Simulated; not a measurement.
ScF3 in the ReO3-type structure

Method: r²SCAN, scalar-relativistic; no spin polarisation; PAW, 500 eV, Γ-centred 6×6×6 mesh, 0.05 eV Gaussian smearing; PAW files: the program's generated set soft_2.

```
CELL_PARAMETERS angstrom
4.03037 0.00000 0.00000
0.00000 4.03037 0.00000
0.00000 0.00000 4.03037
ATOMIC_POSITIONS crystal
Sc 0.00000 0.00000 0.00000
F 0.50000 0.00000 0.00000
F 0.00000 0.00000 0.50000
F 0.00000 0.50000 0.00000
```

The start was a prototype's sites filled with these elements; the Crystallography Open Database holds the compound in this structure. The ideal cubic cell shuts out tilts of the octahedra, which such structures often take.

The cell is relaxed to zero pressure at this level.

The cell has space group Pm-3m (read at 0.01 Å). In it the stress is 0.00, 0.00, 0.00, 0.00, 0.00, 0.00 GPa and the largest force component 0.000 eV/Å. Each change below starts from this cell, without further relaxation. Stress is in GPa, positive in compression, in the order xx, yy, zz, yz, xz, xy; energies are counted from the cell above.

Q: What happens when atom 4 (F) is moved by 0.08 Å along x?

A: The energy changes by 5.3 meV per cell, and the force on it along the shift is -0.132 eV/Å (−F/u = 1.66 eV/Å²). Stress: -0.02, -0.15, -0.01, 0.00, 0.00, 0.00. The gap on the mesh goes from 6.98 eV to 6.97 eV.
```tsv
atom	Fx (eV/Å)	Fy	Fz
Sc1	0.027	0.000	0.000
F2	0.136	0.000	0.000
F3	-0.031	0.000	0.000
F4	-0.132	0.000	0.000
```
In a harmonic crystal the energy would rise by −½F·u = ½ × 1.66 × 0.08² eV = 5.3 meV, which matches.

Q: What stress follows from an engineering strain of 1 % in yy, atoms carried along?

A: -0.18, -2.45, -0.18, 0.00, 0.00, 0.00 GPa; the energy changes by 5.0 meV per cell. The gap on the mesh goes from 6.98 eV to 6.90 eV.
The change of the stress over the strain gives a clamped-atom stiffness of about 245 GPa for this component, a secant value that lies under the elastic constant in tension and over it in compression, by several per cent for each per cent of strain.
In a harmonic crystal the energy would rise by V(½Cε² − σ₀ε), with σ₀ the stress of the unstrained cell, = 5.0 meV, which matches.

Q: All atoms and the cell are disturbed at random:
```xyz
4
Lattice="4.0354 0.0019 -0.0080 0.0019 3.9956 -0.0733 -0.0080 -0.0733 4.0501" Properties=species:S:1:pos:R:3 pbc="T T T"
Sc   -0.0896    0.0259    0.0609
F     1.8292   -0.0705    0.0938
F     0.0946   -0.1302    1.9493
F     0.1804    2.1370   -0.1197
```
Give the energy change, the stress and the forces.

A: 513.0 meV per cell; stress 1.82, 3.22, 2.17, 0.86, 0.10, 0.27 GPa. The gap on the mesh goes from 6.98 eV to 6.96 eV.
```tsv
atom	Fx (eV/Å)	Fy	Fz
Sc1	-0.825	1.038	-1.139
F2	2.150	0.538	-0.260
F3	-0.591	0.377	1.504
F4	-0.735	-1.952	-0.105
```

Semilocal functionals underestimate band gaps, commonly by a third or more.

Run times: 4 timed runs behind this (r2SCAN single point; inputs of 4 atoms) took 0.98 to 5.8 s of wall time each, on 4 threads of AMD EPYC 9R45 (Zen 5). Launch command: `dft run input.yaml --threads 4 --pin off --max-ram 7168MiB --backend cpu --events-out ev --progress --plain --runs-dir out`. The hosts were shared, so the times are rough. The program was a development build.
